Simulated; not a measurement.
The calculation used DFT PBE, scalar-relativistic, plane waves, PAW. Settings: cutoff 420 eV, Γ-centred meshes spaced at most about 0.3 Å⁻¹, and about 0.25 Å⁻¹ or finer for metals (2π included), Gaussian smearing. No spin polarisation.

Temperature and zero-point effects are left out.

Question: Order these relaxed structures of Lu5F3 by energy, lowest first, with the energy over the lowest of them.
1.

```
CELL_PARAMETERS angstrom
-3.15905 3.15905 8.94758
3.15905 -3.15905 8.94758
3.15905 3.15905 -8.94758
ATOMIC_POSITIONS crystal
Lu 0.00000 0.00000 0.00000
Lu 0.50000 0.50000 0.00000
Lu 0.50471 0.00471 0.84591
Lu 0.99529 0.84120 0.50000
Lu 0.84120 0.34120 0.84591
Lu 0.65880 0.50471 0.50000
Lu 0.00471 0.15880 0.50000
Lu 0.34120 0.49529 0.50000
Lu 0.49529 0.99529 0.15409
Lu 0.15880 0.65880 0.15409
F 0.78864 0.71136 0.50000
F 0.21136 0.28864 0.50000
F 0.28864 0.78864 0.07728
F 0.71136 0.21136 0.92272
F 0.75000 0.75000 0.00000
F 0.25000 0.25000 0.00000
```

2.

```
CELL_PARAMETERS angstrom
4.38786 -5.94346 0.00000
4.38786 5.94346 0.00000
0.00000 0.00000 3.43108
ATOMIC_POSITIONS crystal
Lu 0.50000 0.50000 0.00000
Lu 0.00000 0.50000 0.00000
Lu 0.50000 0.00000 0.00000
Lu 0.18211 0.18211 0.50000
Lu 0.81789 0.81789 0.50000
F 0.00000 0.00000 0.00000
F 0.84560 0.15440 0.50000
F 0.15440 0.84560 0.50000
```

Answer: 1 (0 meV/atom), 2 (33 meV/atom). Forms: cell 1 I4/mcm; cell 2 Cmmm. Counting F atoms around Lu (those within 1.25 times the shortest such distance or 1.15 times the sum of covalent radii, 1.27 where that leaves under three; a plus sign parts nearer from farther groups; the shortest distance is added where it exceeds 1.18 times the sum of covalent radii; a slash parts the counts of unlike sites): cell 1 has Lu 2+1/4; cell 2 has Lu 4/4+2 from 3.0 Å/6+8 from 4.4 Å. Both come from invented guesses. The lowest form computed isn't among them: it has space group R-3m (No. 166), 23.9 Å³/atom and lies 4 meV/atom below the best shown.

Cells relaxed within their symmetry can be saddle points. Some types were kept out of the candidates beforehand, so the set may lack a known form.
